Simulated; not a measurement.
A generator proposed this cell of TaTi3Si8.

```xyz
12
Lattice="2.4513 -4.3731 0.0000 2.4513 4.3731 0.0000 0.0000 0.0000 8.4480" Properties=species:S:1:pos:R:3 pbc="T T T"
Ti    1.2257    2.1866    2.1120
Ti    1.2257   -2.1866    6.3360
Ti    0.0000    0.0000    0.0000
Ta    2.4513    0.0000    4.2240
Si    1.2257    2.1866    4.9626
Si    1.2257   -2.1866    0.7386
Si    1.2257    2.1866    7.7093
Si    1.2257   -2.1866    3.4854
Si    2.4513    0.0000    7.0746
Si    0.0000    0.0000    2.8506
Si    2.4513    0.0000    1.3734
Si    0.0000    0.0000    5.5974
```

All numbers below come from an electronic-structure code, DFT PBE, scalar-relativistic, plane waves, PAW. Cutoff 420 eV; k points 4×4×2 on the computed 12-atom cell (Γ-centred); Gaussian smearing, width 0.10 eV; no spin polarisation.

Energies over the elements count from the elements' standard structures at the same level, with no fitted energy shifts.

Question: Estimate its pressure, forces and energy as it stands.

Answer: The pressure is -7.3 GPa (the mean over three directions, positive in compression), the largest force is 0.39 eV/Å, and the energy is −0.52 eV/atom against the elements. The shortest distance is 2.59 Å.

Question: How much does it gain on relaxing, and where does it end?

Answer: Relaxing gains under 0.1 eV/atom (the start's value is from the coarse mesh, so the gain is rough) in 12 ionic steps and ends at −0.54 eV/atom on the finer mesh. The symmetry stays C222 (No. 21). The volume per atom shrinks by 5.3 %, from 15.1 to 14.3 Å³. The shortest distance goes from 2.59 Å (Si–Si) to 2.53 Å (Si–Si). Conventional cell: a = 4.822 Å, b = 8.580 Å, c = 8.293 Å. Ti on a site of symmetry 2 has 4 Si at 2.56–2.57 Å, 6 Si at 2.73–2.86 Å, 2 Ta at 3.22 Å and 2 Ti at 3.22 Å; Ta has 4 Si at 2.58 Å, 6 Si at 2.77–2.82 Å and 4 Ti at 3.22 Å; around Si on its first site lie 3 Si at 2.53–2.65 Å, 2 Ta at 2.58 Å, 3 Ti at 2.73–2.86 Å, 2 Si at 2.88 Å and 4 Si at 3.19–3.27 Å; 4 more sites not described.

The last run used a 10×10×6 mesh (in the run's order of axes) for its 12-atom cell and Gaussian smearing of 0.10 eV. These runs have no spin–orbit coupling, which can matter for Ta. The relaxation can't lower the symmetry of the start. A later test with randomly moved atoms came back to the same energy, though modes that don't fit the test's cell weren't probed.

Wall-clock times with 12 atoms in the input, where recorded: PBE single point (2 runs), 2.5 to 9.9 s each; PBE cell relaxation (2 runs), 13 s to 3.2 min each. They ran on 4 threads of Intel Xeon Platinum 8375C (Ice Lake). Launch command: `dft run input.yaml --threads 4 --pin off --max-ram 8192MiB --backend cpu --events-out ev --progress --plain --runs-dir out`. The times give a sense of scale, and aren't a controlled comparison. The hosts were shared, so the times are rough. The program was a development build.
